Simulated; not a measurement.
**What a trial cell of HBr relaxes into**

These are results of an electronic-structure code, DFT PBE, scalar-relativistic, plane waves, PAW, not measurements. Cutoff 420 eV, Γ-centred k mesh, Gaussian smearing, no spin polarisation in the final step.

The start puts HBr on the AuCd (B19) structure type (Pmma, No. 51), with H in place of Cd, Br in place of Au, at a guessed volume.

```yaml
crystal:
  lattice:
    - [5.47049, 0.00000, 0.00000]
    - [0.00000, 3.62017, 0.00000]
    - [0.00000, 0.00000, 5.58541]
  atoms:
    - { symbol: H, position: [0.75000, 0.00000, 0.68700] }
    - { symbol: H, position: [0.25000, 0.00000, 0.31300] }
    - { symbol: Br, position: [0.75000, 0.50000, 0.18800] }
    - { symbol: Br, position: [0.25000, 0.50000, 0.81200] }
```

Cell and atoms relax at zero pressure; the relaxation can't lower the symmetry of the start. After a coarse first stage the cell is made exact in the group found at 0.06 Å.

Energies over the elements count from the elements' standard structures at the same level (H₂ as a molecule), with no empirical corrections.

Question: Which crystal results?

Answer: It keeps Pmma (No. 51), but not the shape of the type it started on. Conventional cell: a = 6.715 Å, b = 3.248 Å, c = 6.442 Å. H has 2 Br at 1.72 Å; Br is coordinated by 2 H at 1.72 Å.

```xyz
4
Lattice="6.7153 0.0000 0.0000 0.0000 3.2478 0.0000 0.0000 0.0000 6.4421" Properties=species:S:1:pos:R:3 pbc="T T T"
H     5.0365    0.0000    2.2086
H     1.6788    0.0000    4.2335
Br    5.0365    1.6239    1.6339
Br    1.6788    1.6239    4.8082
```

Question: What are its volume, energy, density and gap?

Answer: The volume per atom is 35.1 Å³. The density is 1.9 g/cm³, the energy over the elements is -0.039 eV/atom and the gap on the 4×8×4 mesh is 2.93 eV.

The final run used a 4×8×4 mesh on its 4-atom cell and 0.02 eV smearing. No dispersion correction is applied, so the spacing between layers, chains or molecules is poorly fixed, and with it the volume and density. A later test with randomly moved atoms lowered the energy by 214 meV/atom on a coarse mesh, so it isn't stable against such moves and is likely a saddle point held by symmetry.

Cost: 7 runs of about 16 core-minutes in all, on Intel Xeon Platinum 8375C (Ice Lake) (shared hosts).